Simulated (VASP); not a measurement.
Crystal: MgBr2.

```
CELL_PARAMETERS angstrom
0.00000 3.06394 3.06394
3.06394 0.00000 3.06394
3.06394 3.06394 0.00000
ATOMIC_POSITIONS crystal
Mg 0.00000 0.00000 0.00000
Br 0.25000 0.25000 0.25000
Br 0.75000 0.75000 0.75000
```

The cell comes from a database or a generator and needn't be the stable form of this composition.

The cell isn't the ideal one: cell and atoms relaxed from a first guess.

- Program: VASP 6.6.1
- Task: relaxation of cell and atoms
- Functional: PBE
- Potentials or basis: VASP PAW PBE potentials, release 64 (Mg, Br)
- Cutoff: 600 eV
- k mesh: 9 × 9 × 9
- Occupations: fermi-dirac, width 0.05 eV
- Spin: no spin polarisation

At the start: pressure 26.6 GPa; volume 19.18 Å³/atom.

Question: How do energy, volume and symmetry change on relaxing?

Answer: Over 5 steps the energy falls by 458.4 meV/atom and the volume is 26.61 Å³/atom (+38.8 %); space group Fm-3m (No. 225, to 0.05 Å).

The path:
```tsv
step	energy change (eV)	largest force (eV/Å)	pressure (GPa)	volume (Å³)
1	0.0000	0.0000	26.57	57.53
2	-1.2851	0.0000	-3.12	88.27
3	-1.3742	0.0000	0.36	79.09
4	-1.3751	0.0000	-0.04	79.92
5	-1.3751	0.0000	-0.01	79.84
```

Final structure:
```cif
data_structure
_symmetry_space_group_name_H-M 'P 1'
_symmetry_Int_Tables_number 1
_cell_length_a 4.8334
_cell_length_b 4.8334
_cell_length_c 4.8334
_cell_angle_alpha 60.000
_cell_angle_beta 60.000
_cell_angle_gamma 60.000
_cell_volume 79.84
loop_
_atom_site_label
_atom_site_type_symbol
_atom_site_fract_x
_atom_site_fract_y
_atom_site_fract_z
_atom_site_occupancy
Mg1 Mg 0.00000 0.00000 0.00000 1
Br1 Br 0.25000 0.25000 0.25000 1
Br2 Br 0.75000 0.75000 0.75000 1
```

Caveat: the volume moved by over 15 % at a fixed basis, so the end points are rough.

Cost: the PBE cell relaxation behind this (3 atoms in its input) needed 86 s of wall time on one MPI rank of AMD EPYC 7R13 (Zen 3). Command: `mpirun -np 1 vasp_std > vasp.out`. The host was shared with other jobs, which can slow a run.
